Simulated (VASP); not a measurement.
# Pb: convergence, electron localisation function

Pb, Fm-3m (no. 225), 1 atom in the cell. R2SCAN, electron localisation function; PAW potentials Pb_d (PBE set). VASP 6.6.1.

Wanted: ELF at bond middles within 0.01 by Fourier interpolation.

POSCAR:
```
Pb
1.0
    0.0000000000      2.4750200000      2.4750200000
    2.4750200000      0.0000000000      2.4750200000
    2.4750200000      2.4750200000      0.0000000000
Pb
1
Direct
    0.0000000000      0.0000000000      0.0000000000
```

The series start from Cutoff ENCUT (eV): 500; k mesh: 7 × 7 × 7; PREC: Accurate; SCF threshold EDIFF (eV): 1e-6. Each series keeps the choices made before it, and each single choice may use up half of a tolerance.

## Cutoff ENCUT (eV)

| Cutoff ENCUT (eV) | ELF at bond middles, largest deviation (by Fourier interpolation) | SCF iterations | Time (s) |
|---|---|---|---|
| 300 | 0.005 | 20 | 14 |
| 400 | 0.001 | 16 | 8.8 |
| 500 | 0.002 | 16 | 13 |
| 700 (reference) | 0.000 | 16 | 18 |

Chosen: 300, the loosest value from which every tighter one stays within half of the tolerance.

The chosen value ran slower here than the next tighter one.

## k mesh

| k mesh | ELF at bond middles, largest deviation (by Fourier interpolation) | SCF iterations | Time (s) |
|---|---|---|---|
| 4 × 4 × 4 | 0.004 | 21 | 7.8 |
| 5 × 5 × 5 | 0.006 | 20 | 8.0 |
| 7 × 7 × 7 | 0.007 | 20 | 14 |
| 10 × 10 × 10 | 0.002 | 19 | 19 |
| 13 × 13 × 13 (reference) | 0.000 | 19 | 30 |

Chosen: 10 × 10 × 10.

## PREC

| PREC | ELF at bond middles, largest deviation (by Fourier interpolation) | SCF iterations | Time (s) |
|---|---|---|---|
| Normal | 0.000 | 19 | 8.9 |
| Accurate (reference) | 0.000 | 19 | 19 |

Chosen: Normal.

## SCF threshold EDIFF (eV)

| SCF threshold EDIFF (eV) | ELF at bond middles, largest deviation (by Fourier interpolation) | SCF iterations | Time (s) |
|---|---|---|---|
| 0.001 | 0.002 | 10 | 4.9 |
| 0.0001 | 0.000 | 15 | 7.3 |
| 1e-6 (reference) | 0.000 | 19 | 8.9 |

Chosen: 0.001.

## All choices together

| Input | ELF at bond middles, largest deviation (by Fourier interpolation) |
|---|---|
| program defaults, k points 0.5 per Å apart (naive) | 0.022 |
| chosen settings | 0.009 |
| reference settings throughout | 0.000 |

The tolerance is met.

Values of the reference run: ELF at bond middles: 0.2101 by Fourier interpolation.

## The input

INCAR:
```
  PREC = Normal
  ENCUT = 300
  EDIFF = 0.001
  ISMEAR = 0
  SIGMA = 0.05
  LASPH = True
  LREAL = False
  ALGO = Normal
  NELM = 120
  LWAVE = False
  LCHARG = False
  NBANDS = 13
  METAGGA = R2SCAN
  LMIXTAU = True
  LELF = True
  NPAR = 1
```

KPOINTS:
```
Automatic mesh
0
Gamma
  10 10 10
  0 0 0
```

Commands:
```
cat potpaw_PBE.64/Pb_d/POTCAR > POTCAR
mpirun -np 2 vasp_std > vasp.out
```

The chosen input took VASP 6.6.1 4.9 s on 2 cores (Intel Xeon 6975P-C (Granite Rapids)), a shared host.

## An input that fails: ELF asked in a non-collinear run

It ends without the result that was asked for.

Changes against the starting input:
```
- NBANDS = 13
+ LNONCOLLINEAR = True
+ MAGMOM = 3*0
- vasp_std
+ vasp_ncl
```
